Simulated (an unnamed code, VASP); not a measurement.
# One calculation of As, two programs

```
As
1.0
     3.60435    0.00000    0.00000
    -1.80217    3.12146    0.00000
     0.00000    0.00000   26.60000
As
2
Direct
  0.33333 0.66667 0.26333
  0.66667 0.33333 0.31562
```

Alike in both runs: functional PBE; k mesh 12 × 12 × 1; occupations gaussian, width 0.03 eV; no spin polarisation.

The unnamed code relaxed the structure, and its values are those at the end. VASP's run is a single point on that final structure, the one shown.

|  | VASP | unnamed code |
| --- | --- | --- |
| version | VASP 6.6.1 | unnamed code |
| potentials or method | VASP PAW PBE potentials, release 64 (As) | scalar-relativistic, plane waves, PAW |
| plane-wave cutoff (eV) | 520 | 420 |
| valence electrons in the cell | 10 | 30 |

```csv
,VASP,unnamed code,unnamed code less VASP
gap on the k mesh at the Fermi level (eV),1.64,1.63,-0.002
least direct gap on the mesh (eV),1.95,1.96,+0.014
rms of the force components (eV/Å),0.051,0.001,-0.0502
```

The two sets of potentials don't hold the same shells in valence. The unnamed code warned: «slab_cell_height_set».

PBE gaps usually lie below the measured ones, often by a third to a half.

Time and hardware:

|  | unnamed code | VASP |
| --- | --- | --- |
| wall time | 13 s | not given |
| run on | 2 threads | 1 core |
| processor | Intel Xeon Platinum 8488C (Sapphire Rapids) | Intel Xeon Platinum 8488C (Sapphire Rapids) |
| launch command | `dft run input.yaml --threads 2 --pin off --max-ram 5120MiB --backend cpu --events-out ev --progress --plain --runs-dir out` | `mpirun -np 1 vasp_std > vasp.out` |

Each run was timed once on a shared host, so it is rough. The unnamed code's time covers its whole relaxation, of 4 steps. The unnamed code was a development build. These times show the scale of the cost.
